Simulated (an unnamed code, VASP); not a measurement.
**Cross-check of Si26C26N (V_Si-N_C) between VASP and the unnamed code**

Wanted: the spread between two codes on one cell, functional and k mesh. The cell is taken from a series of runs on this material, whose earlier steps may have relaxed, scaled, displaced or heated it; both programs get it as it stands.

Main program and level: unnamed code; plane waves, with VASP 6.6.1 beside it; r2SCAN.

## 1. The starting structure

The cell holds 53 atoms: 26 Si, 26 C and 1 N. Its edges and angles: a = 9.242 Å, b = 9.242 Å, c = 9.242 Å, α = 60.0°, β = 60.0°, γ = 60.0°. It derives from SiC (SiC (F-43m)). Nearest the centre at fractional (0.375, 0.542, 0.708): N53 at 1.16 Å, Si23 at 2.35 Å, Si13 at 2.35 Å, Si15 at 2.35 Å, C43 at 2.55 Å, C35 at 2.56 Å, C42 at 2.59 Å, C48 at 3.20 Å.

Coordinates:

```
Si C N
1.0
     0.00000    6.53489    6.53489
     6.53489    0.00000    6.53489
     6.53489    6.53489    0.00000
Si C N
26 26 1
Direct
  0.99987 0.99920 0.00075
  0.99993 0.99910 0.33428
  0.99987 0.00196 0.66645
  0.99998 0.33210 0.00100
  0.99988 0.33301 0.33423
  0.99980 0.33287 0.66727
  0.00191 0.66479 0.00147
  0.99995 0.66590 0.33414
  0.00115 0.66473 0.66662
  0.33273 0.99864 0.00121
  0.33061 0.00381 0.33483
  0.33134 0.00191 0.66615
  0.33504 0.33340 0.99598
  0.33264 0.33298 0.33417
  0.33533 0.33216 0.67045
  0.33156 0.66478 0.00110
  0.33078 0.66404 0.33627
  0.66679 0.99873 0.00124
  0.66654 0.99899 0.33435
  0.66677 0.99791 0.66828
  0.66662 0.33223 0.00083
  0.66675 0.33201 0.33447
  0.66167 0.33230 0.67048
  0.66676 0.66508 0.00086
  0.66876 0.66386 0.33671
  0.66751 0.66473 0.66657
  0.08289 0.08218 0.08444
  0.08210 0.08381 0.41715
  0.08236 0.08374 0.75074
  0.08514 0.41548 0.08209
  0.08274 0.41642 0.41745
  0.08547 0.41530 0.75124
  0.08276 0.74911 0.08451
  0.08260 0.74917 0.41753
  0.05715 0.75913 0.75865
  0.41661 0.08261 0.08295
  0.41617 0.08391 0.41695
  0.41643 0.08241 0.75096
  0.41643 0.41545 0.08188
  0.41655 0.41521 0.42025
  0.41671 0.74852 0.08386
  0.42619 0.76089 0.38638
  0.42479 0.75893 0.75824
  0.74962 0.08212 0.08440
  0.74957 0.08203 0.41796
  0.74904 0.08279 0.75095
  0.74970 0.41514 0.08457
  0.74735 0.41511 0.42030
  0.74740 0.41534 0.75125
  0.74946 0.74848 0.08446
  0.75031 0.74917 0.41746
  0.75059 0.74763 0.75076
  0.42570 0.38770 0.76028
```

## 2. The unnamed code: single point, r2SCAN

The unnamed code runs on its PAW soft_1 files.

A single point takes one fixed geometry, so differences don't come from the geometry; what else differs is listed under the comparison.

Input file input.yaml:

```yaml
crystal:
  checkpoint: "../qp1_M2.relax.run"
  host: checkpoint
basis:
  ecutwfc: 500
  xc_grid: 2
hamiltonian:
  xc: r2scan
  pseudopotentials: { kind: paw, paw: { folder: soft_1 } }
kpoints:
  mp_grid: { grid: [2, 2, 2], shift: [0.5, 0.5, 0.5] }
scf:
  occupations: { method: fixed }
  max_iter: 60
output:
  forces: true
  eigenvalues: true
  charged_corrections: { defect_position: [0.375, 0.541667, 0.708333] }
checkpoint:
  read: "../qp1_M2.relax.run"
  write: "../qp1_M2.point_neutral.run"
  compress: false
  write_wavefunctions: false
  write_every: 100000
magnetization:
  spin_polarized: true
  initial_magnetization: 1
  spin_locking: { lock_magnetization: hard }
```

On the command line:

```console
$ dft run input.yaml --threads 4 --pin off --max-ram 7536MiB --backend cpu --events-out ev --progress --plain --runs-dir out
```

Numbers of over 12 decimals in the logs are rounded to 6 here.

The log of the run:

```text
Warning: This run holds its total moment fixed (magnetization.spin_locking.lock_magnetization: hard) and mixes its density by anderson or broyden (scf.mixing.algorithm, typed or taken by auto). Slabs with a fixed moment have converged under broyden above another state at the same moment, at the default mixing steps and at smaller ones, and under scf.lower_state_search: standard, light or off a state that such a mixer [...]
Warning: checkpoint.read: spin seed differs: saved <digest>, current <digest>; the loaded state replaces the seed-built initial guess (but the starting_ns of a DFT+U solve that opens without the state's occupation matrices), so the run may converge into the producing seed's basin, or, where the symmetry group that follows from this deck's starting moments and starting_ns does not hold the saved magnetisation, lose th [...]
checkpoint.read: the saved state was converged at a total charge of 1 e, and this run's is 0 e: a saved density that it takes is scaled to its electron count
crystal.checkpoint: the structure is that of <dir>, a `relax` run, at its step 7: its result, under r2scan at a charge of 1 e; 53 atoms read, 0 with a starting moment; this deck's charge is 0 e; crystal.structure_sha256 for this input is
Engine: dft, aarch64-unknown-linux-gnu
Pseudopotentials: kind: paw
Pseudopotential: Si, paw, valence charge 4, recommended cutoff 500 eV (meta_gga), soft_1/Si.paw
Pseudopotential: C, paw, valence charge 4, recommended cutoff 500 eV (meta_gga), soft_1/C.paw
Pseudopotential: N, paw, valence charge 5, recommended cutoff 500 eV (meta_gga), soft_1/N.paw
Functional definition: r2SCAN
  parameter k0 = 0.174
  parameter k1 = 0.065
  parameter a1 = 4.9479
  exchange = r2scan_x(k0 = k0, k1 = k1, a1 = a1)
  correlation = r2scan_c
Crystal: 53 atoms, lattice volume = 558.142 Å³
Basis set: ecut = 500 eV, 14163 PW (Γ), exchange–correlation on 144×144×144 points (8 copies of the dense FFT grid, shifted against one another)
Bands: 160, of which v1, the nominal top of the filled ones, is band 107 counted from 1 (106 counted from 0)
Symmetry: 1 space group operations
Space group: P1 (ITA 1), of the structure as read, at distance tolerance 8.2e-5 Å
Magnetic group: BNS 1.1 (UNI 1), of the structure as read, at distance tolerance 8.2e-5 Å
k-points: 4 of 8 (time reversal used)
Non-local potential: Si, projectors of the file, l = 0: 2, l = 1: 2, l = 2: 1
Non-local potential: C, projectors of the file, l = 0: 2, l = 1: 2, l = 2: 1
Non-local potential: N, projectors of the file, l = 0: 2, l = 1: 2, l = 2: 1
PAW form: soft (Blöchl's): semilocal exchange-correlation on the pseudo side does not see the compensation charge
PAW frozen core: Si, regenerated for the run's functional (the file was generated under x = pbe(κ = 0.804, μ = 0.219515), c = pbe(β = 0.066725))
PAW frozen core: C, regenerated for the run's functional (the file was generated under x = pbe(κ = 0.804, μ = 0.219515), c = pbe(β = 0.066725))
PAW frozen core: N, regenerated for the run's functional (the file was generated under x = pbe(κ = 0.804, μ = 0.219515), c = pbe(β = 0.066725))
PAW one-centre angular grid: Si, 302 points (default); XC on 160 Gauss nodes
PAW one-centre angular grid: C, 302 points (default); XC on 219 of its mesh's 2255 points in the sphere
PAW one-centre angular grid: N, 302 points (default); XC on 160 Gauss nodes
Initial density: read from a saved state, or passed on in memory by an earlier SCF of this step, an earlier step, the calling program or the single point that the run made first
Starting moments: Σ|m| = 1 μB on 53 of 53 sites; this step starts from the density that it was given
Initial wavefunctions: those read from a saved state, or passed on in memory by an earlier step or the calling program
Functional: x = r2scan, c = r2scan; τ floored in thin density (d = 2e-4 eV/Å³)
iter 1 solved again at ethr=1.05e-4 eV; its pass at ethr=3.10e-3 eV (dr2=2.24e-1 eV) is discarded
[...]
atom   3  Si     0.02226359    -0.02449576    -0.05451882
  atom   4  C      0.08319561     0.03014861     0.07317319
  atom   5  Si    -0.09009543    -0.05272099    -0.16649883
  atom   6  C      0.03990506     0.00659315     0.05833404
  atom   7  Si     0.00970978    -0.02926397    -0.02770064
  atom   8  C      0.05452262     0.02968928     0.04344158
  atom   9  Si    -0.04483417    -0.05731157    -0.11871221
  atom  10  C      0.00024654     0.03139569     0.02884042
  atom  11  Si     0.01215335     0.01854105    -0.06883914
  atom  12  C      0.00874206    -0.01992567     0.01477770
  atom  13  Si    -0.04555132    -0.23385369    -0.05165116
  atom  14  C      0.04614630     0.07312711     0.01835289
  atom  15  Si     0.04807147    -0.08127041     0.02499442
  atom  16  C     -0.02679999     0.02261829    -0.02511808
  atom  17  Si     0.10956918    -0.01327178     0.01864667
  atom  18  C      0.00341236     0.04868229     0.03607833
  atom  19  Si    -0.10937159     0.08500064     0.08654201
  atom  20  C      0.36659518    -0.01545949     0.10344074
  atom  21  Si    -0.52621970    -0.05106699    -0.05996042
  atom  22  C      0.08323211     0.02517086     0.04873345
  atom  23  Si    -0.07949945     0.15208443    -0.01287351
  atom  24  C      0.07775165    -0.09127537     0.03939288
  atom  25  Si    -0.49010600     0.00744019    -0.06970345
  atom  26  C      0.07262668     0.04647073     0.04510723
[...]
atom  46  Si     0.01107945    -0.13769185    -0.33718133
  atom  47  C     -0.00543563     0.02744192     0.08276210
  atom  48  Si     0.05208039    -0.06072331     0.02320268
  atom  49  C     -0.04912127     0.24699282     0.12608524
  atom  50  Si    -0.02206588    -0.45560406    -0.09359083
  atom  51  C     -0.01448054     0.10590506     0.02310330
  atom  52  Si     0.11890676    -0.08033529    -0.04222489
  atom  53  C     -0.00748450     0.03533129     0.01877149
  max |Σ_I F_I| component: 6.37e-3 eV/Å
--- Band table (eV; the first three rows and the last of 8) ---
  k-point 0 ↑: bands = [... 103 lower, 8.5478, 8.6784, 8.8787, 9.1406, 10.8973, 11.9175, 11.9426, 11.9856, ... 49 higher]
  k-point 1 ↑: bands = [... 103 lower, 8.2853, 8.5574, 8.8298, 9.0663, 10.4896, 11.3622, 12.5248, 12.5502, ... 49 higher]
  k-point 2 ↑: bands = [... 103 lower, 8.2401, 8.3807, 8.5623, 9.1198, 10.8016, 11.3380, 12.4743, 12.5792, ... 49 higher]
  k-point 3 ↓: bands = [... 103 lower, 8.3777, 8.5933, 9.0952, 10.1173, 11.0267, 11.4000, 12.5397, 12.5676, ... 49 higher]
```

Wall time 69 s (4 threads of Arm Neoverse V2, shared host); peak memory 2.8 GiB.

## 3. VASP: single point, r2SCAN

The same cell, functional and mesh now go to VASP, with its own data sets.

Lines of VASP's logs that name or quote its potential files are left out.

Input file INCAR:

```
SYSTEM = Si26C26N
PREC = Accurate
ENCUT = 580
EDIFF = 1E-06
NELM = 200
ISMEAR = 0
SIGMA = 0.01
LREAL = Auto
ALGO = Normal
METAGGA = R2SCAN
LASPH = .TRUE.
NBANDS = 144
ISPIN = 2
MAGMOM = -0 -0 -0 -0 -0 -0 -0 -0 0 -0 0 -0 -0 -0 0 -0 0 -0 -0 -0 -0 0 0 -0 0 0 0 0 0 0 0 0 0 0 0.4 -0.03 0 0.03 0 -0 0.01 -0.35 0.4 0 -0 0.03 -0 -0 0 0.01 -0 0.06 0.02
LORBIT = 11
LWAVE = .FALSE.
LCHARG = .FALSE.
ISIF = 2
ISYM = 0
NUPDOWN = 1
GGA_COMPAT = .FALSE.
LMIXTAU = .TRUE.
KPAR = 4
```

Input file POSCAR:

```
Si26C26N
1.0
    0.0000000000      6.5348887282      6.5348887282
    6.5348887282      0.0000000000      6.5348887282
    6.5348887282      6.5348887282      0.0000000000
Si C N
26 26 1
Direct
    0.9998685585      0.9992043604      0.0007522299
    0.9999281240      0.9991011108      0.3342780421
    0.9998739916      0.0019643084      0.6664465788
    0.9999765215      0.3321035050      0.0009950285
    0.9998831964      0.3330081534      0.3342283546
    0.9997981777      0.3328696387      0.6672697569
    0.0019105948      0.6647855403      0.0014666653
    0.9999451958      0.6659032673      0.3341393097
    0.0011544637      0.6647315569      0.6666202349
    0.3327308478      0.9986357626      0.0012142203
    0.3306134736      0.0038092422      0.3348275503
    0.3313388537      0.0019093435      0.6661489501
    0.3350392599      0.3333969671      0.9959847328
    0.3326432923      0.3329798803      0.3341696304
    0.3353294473      0.3321614638      0.6704464024
    0.3315564773      0.6647791498      0.0010998580
    0.3307750094      0.6640438249      0.3362689551
    0.6667912708      0.9987318712      0.0012387745
    0.6665425371      0.9989932752      0.3343512597
    0.6667695946      0.9979092248      0.6682828397
    0.6666203591      0.3322334814      0.0008291180
    0.6667533077      0.3320136236      0.3344709383
    0.6616682346      0.3322968235      0.6704752148
    0.6667646453      0.6650769306      0.0008551635
    0.6687562731      0.6638590963      0.3367142469
    0.6675110549      0.6647313015      0.6665717032
    0.0828886502      0.0821823533      0.0844415804
    0.0820992468      0.0838144765      0.4171544025
    0.0823644877      0.0837352475      0.7507430139
    0.0851437272      0.4154794942      0.0820893955
    0.0827420180      0.4164189947      0.4174467583
    0.0854652007      0.4152976548      0.7512449068
    0.0827582773      0.7491060995      0.0845095336
    0.0826012284      0.7491699002      0.4175343165
    0.0571500444      0.7591253318      0.7586466619
    0.4166103732      0.0826121976      0.0829516914
    0.4161708129      0.0839144438      0.4169462904
    0.4164336146      0.0824075261      0.7509585993
    0.4164314580      0.4154485712      0.0818837811
    0.4165510342      0.4152060279      0.4202490426
    0.4167111738      0.7485231218      0.0838618502
    0.4261870441      0.7608851634      0.3863805483
    0.4247902860      0.7589337060      0.7582380197
    0.7496176934      0.0821190143      0.0844021655
    0.7495741742      0.0820288943      0.4179572631
    0.7490401203      0.0827937130      0.7509461624
    0.7496966121      0.4151410841      0.0845698373
    0.7473484190      0.4151090409      0.4203044615
    0.7474044158      0.4153355187      0.7512522032
    0.7494587551      0.7484786431      0.0844643528
    0.7503124928      0.7491712111      0.4174609470
    0.7505863716      0.7476270387      0.7507626649
    0.4256997806      0.3877026662      0.7602806743
```

Input file KPOINTS:

```
Points of the shifted mesh
8
Reciprocal
 0.2500000000  0.2500000000  0.2500000000 1
 0.2500000000  0.2500000000  0.7500000000 1
 0.2500000000  0.7500000000  0.2500000000 1
 0.2500000000  0.7500000000  0.7500000000 1
 0.7500000000  0.2500000000  0.2500000000 1
 0.7500000000  0.2500000000  0.7500000000 1
 0.7500000000  0.7500000000  0.2500000000 1
 0.7500000000  0.7500000000  0.7500000000 1
```

The projector-augmented-wave data sets are Si, C and N (PBE family, release 64).

On the command line:

```console
$ mpirun -np 8 vasp_std
```

The log of the run:

```text
[banner, memory and clock lines left out]
running    8 mpi-ranks, on    1 nodes
[...]
|                                                                             |
|           W    W    AA    RRRRR   N    N  II  N    N   GGGG   !!!           |
|           W    W   A  A   R    R  NN   N  II  NN   N  G    G  !!!           |
|           W    W  A    A  R    R  N N  N  II  N N  N  G       !!!           |
|           W WW W  AAAAAA  RRRRR   N  N N  II  N  N N  G  GGG   !            |
|           WW  WW  A    A  R   R   N   NN  II  N   NN  G    G                |
|           W    W  A    A  R    R  N    N  II  N    N   GGGG   !!!           |
|                                                                             |
|     For optimal performance we recommend to set                             |
|       NCORE = 2 up to number-of-cores-per-socket                            |
|     NCORE specifies how many cores store one orbital (NPAR=cpu/NCORE).      |
|     This setting can greatly improve the performance of VASP for DFT.       |
[...]
|                                                                             |
|     You enforced a specific xc type in the INCAR file but a different       |
|     [... a line on the potential file left out ...]
|     I HOPE YOU KNOW WHAT YOU ARE DOING!                                     |
|                                                                             |

 LDA part: xc-table for (None), standard interpolation
 POSCAR, INCAR and KPOINTS ok, starting setup
[...]
entering main loop
       N       E                     dE             d eps       ncg     rms          rms(c)
DAV:   1     0.619344463967E+03    0.61934E+03   -0.10729E+05  4608   0.150E+03
DAV:   2    -0.504546042453E+03   -0.11239E+04   -0.10652E+04  5632   0.257E+02
DAV:   3    -0.584873030726E+03   -0.80327E+02   -0.79331E+02  5512   0.648E+01
DAV:   4    -0.586820692549E+03   -0.19477E+01   -0.19382E+01  5640   0.109E+01
[...]
DAV:  19    -0.507877924272E+03   -0.35380E-05   -0.32267E-06  4128   0.565E-03    0.424E-03
DAV:  20    -0.507877926017E+03   -0.17446E-05   -0.60171E-07  2752   0.291E-03    0.290E-03
DAV:  21    -0.507877926698E+03   -0.68181E-06   -0.46522E-07  2752   0.253E-03
   1 F= -.50787793E+03 E0= -.50787793E+03  d E =-.449479E-13  mag=     1.0000
```

From OUTCAR (step 3):

```text
  FREE ENERGIE OF THE ION-ELECTRON SYSTEM (eV)
  ---------------------------------------------------
  free  energy   TOTEN  =      -507.8779266984 eV

  energy  without entropy=     -507.8779266984  energy(sigma->0) =     -507.87792670

 magnetization (x)
# of ion       s       p       d       tot
------------------------------------------
    1       -0.000  -0.000   0.000  -0.001
    2       -0.000  -0.000   0.000  -0.000
    3       -0.004  -0.009   0.000  -0.013
    4       -0.000  -0.000   0.000  -0.000
    5       -0.000  -0.000   0.000  -0.000
    6       -0.000  -0.000   0.000  -0.000
    7       -0.004  -0.013   0.000  -0.017
    8       -0.000  -0.000   0.000  -0.000
    9       -0.003  -0.007   0.000  -0.009
   10       -0.000  -0.000   0.000  -0.000
   11        0.003   0.009   0.000   0.012
   12       -0.004  -0.009   0.000  -0.013
   13       -0.001  -0.003   0.000  -0.005
[...]
--------------------------------------------------
tot          0.041   0.467   0.000   0.509
```

The run ends at a pressure of -0.19 GPa, with forces up to 0.53 eV/Å.

## 4. Side by side

Known differences besides the potentials themselves: VASP starts from the moments at which the unnamed code ended; VASP keeps PBE cores, the unnamed code makes them for the functional; fixed occupations in the unnamed code, narrow Gaussian smearing in VASP; the cutoff is 500 eV in the unnamed code and 580 eV in VASP (PREC = Accurate, projectors in real space); site moments are counted in spheres of each program's own size. Total energies have different zeros and are not compared.

Compared:

| quantity | unnamed code | VASP | difference |
| --- | --- | --- | --- |
| total moment, fixed by the input (μB) | 1.00 | 1.00 | 0.00 |
| moment on C35 (μB) | 0.40 | 0.38 | +0.02 |
| moment on C43 (μB) | 0.40 | 0.38 | +0.02 |
| moment on C42 (μB) | -0.35 | -0.33 | -0.02 |
| moment on C52 (μB) | 0.06 | 0.05 | +0.01 |

Forces on 10 of the 53 atoms, those with the largest forces and the largest differences (eV/Å; atoms numbered as in POSCAR):

| atom | unnamed code x, y, z | VASP x, y, z |
| --- | --- | --- |
| Si11 | -0.526, -0.051, -0.060 | -0.525, -0.048, -0.062 |
| Si13 | -0.490, 0.007, -0.070 | -0.482, 0.015, -0.078 |
| Si15 | 0.000, 0.292, 0.079 | -0.008, 0.282, 0.073 |
| Si17 | -0.012, 0.032, 0.338 | -0.013, 0.031, 0.342 |
| Si23 | 0.011, -0.138, -0.337 | 0.003, -0.131, -0.327 |
| Si25 | -0.022, -0.456, -0.094 | -0.021, -0.459, -0.093 |
| C35 | 0.003, 0.049, 0.036 | 0.013, 0.037, 0.024 |
| C36 | 0.367, -0.015, 0.103 | 0.368, -0.013, 0.101 |
| C42 | 0.264, 0.216, -0.171 | 0.257, 0.211, -0.166 |
| C43 | 0.017, -0.025, -0.021 | 0.027, -0.013, -0.010 |

The forces differ by 3.8 meV/Å r.m.s., which is 3.4 % of the r.m.s. force of 0.112 eV/Å (both taken over all components).

## 5. What came out

```yaml
r_m_s_force_difference_single_point_r2scan: 3.8 meV/Å
```

What this shows: The r.m.s. force difference is 3.8 meV/Å (single point, r2SCAN), within the 12 meV/Å picked in this series as the mark of a large difference. Such differences can come from data sets, numerical settings and the points named under the comparisons, not from the functional's error against experiment.

[Lines on the potential files, build, host, timing and source positions are cut from VASP's logs without a mark.]

[Logs are printed without paths, hosts, clocks, repeated set-up lines and the standing remarks that a program may print on its own settings, such as how far it seeks lower states.]

[Hosts, paths, dates, database ids (printed as entryN), source tags and the programs' standing remarks are cut or masked in the printed files.]

[VASP runs that did not converge can be left out without a line of their own.]
